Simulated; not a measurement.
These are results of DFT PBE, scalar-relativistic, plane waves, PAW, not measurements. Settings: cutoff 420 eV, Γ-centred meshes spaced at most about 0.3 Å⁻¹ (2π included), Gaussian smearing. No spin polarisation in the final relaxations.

All energies are static (0 K, no zero-point motion).

Compare these two cells of Be₂ZnSe₃, each relaxed at this level.

A.

```cif
data_structure
_symmetry_space_group_name_H-M 'P6_3mc'
_symmetry_Int_Tables_number 186
_cell_length_a 3.7791
_cell_length_b 3.7791
_cell_length_c 18.7916
_cell_angle_alpha 90.000
_cell_angle_beta 90.000
_cell_angle_gamma 120.000
_cell_volume 232.42
loop_
_atom_site_label
_atom_site_type_symbol
_atom_site_symmetry_multiplicity
_atom_site_Wyckoff_symbol
_atom_site_fract_x
_atom_site_fract_y
_atom_site_fract_z
_atom_site_occupancy
Be1 Be 2 b 0.33333 0.66667 0.99597 1
Be2 Be 2 b 0.33333 0.66667 0.33791 1
Zn1 Zn 2 b 0.33333 0.66667 0.66884 1
Se1 Se 2 b 0.33333 0.66667 0.11490 1
Se2 Se 2 b 0.33333 0.66667 0.45769 1
Se3 Se 2 b 0.33333 0.66667 0.79968 1
```

B.

```cif
data_structure
_symmetry_space_group_name_H-M 'P3m1'
_symmetry_Int_Tables_number 156
_cell_length_a 3.7900
_cell_length_b 3.7900
_cell_length_c 9.3407
_cell_angle_alpha 90.000
_cell_angle_beta 90.000
_cell_angle_gamma 120.000
_cell_volume 116.19
loop_
_atom_site_label
_atom_site_type_symbol
_atom_site_symmetry_multiplicity
_atom_site_Wyckoff_symbol
_atom_site_fract_x
_atom_site_fract_y
_atom_site_fract_z
_atom_site_occupancy
Be1 Be 1 c 0.66667 0.33333 0.34178 1
Be2 Be 1 b 0.33333 0.66667 0.65757 1
Zn1 Zn 1 a 0.00000 0.00000 0.99644 1
Se1 Se 1 c 0.66667 0.33333 0.10338 1
Se2 Se 1 b 0.33333 0.66667 0.41767 1
Se3 Se 1 a 0.00000 0.00000 0.73317 1
```

Question: Which would you expect to be lower, and how large is the difference?

Answer: B is lower, by 6 meV/atom. A has Be and Zn ordered on wurtzite sites, space group P6_3mc (No. 186), 19.4 Å³/atom and a gap of 2.40 eV on its mesh; B has Be and Zn ordered on zinc blende sites, space group P3m1 (No. 156), 19.4 Å³/atom and a gap of 2.37 eV. In A, Be on its first site has 4 Se at 2.23–2.30 Å; Zn is surrounded by 4 Se at 2.41–2.46 Å; around Se on its first site lie 1 Be at 2.23 Å and 3 Zn at 2.41 Å; 3 more sites not described. In B, around Be on its first site lie 4 Se at 2.23–2.30 Å; Zn has 4 Se at 2.41–2.46 Å; Se on its first site has 1 Be at 2.23 Å and 3 Zn at 2.41 Å; 3 more sites not described. Both come from invented guesses. A third cell relaxed alike, in I-4m2, lies 15 meV/atom below the lower of the two.

Kohn–Sham gaps at this level usually fall short of measured ones. Cells relaxed within their symmetry can be saddle points.

Run times: 3 of the runs behind this (PBE cell relaxation; inputs of 6 to 12 atoms) took 42 s to 2.3 min of wall time each, on one thread of Intel Xeon 6975P-C (Granite Rapids). Launch command: `dft run input.yaml --threads 1 --pin off --max-ram 2560MiB --backend cpu --events-out ev --progress --plain --runs-dir out`. The hosts were shared with other jobs. The program was a development build.
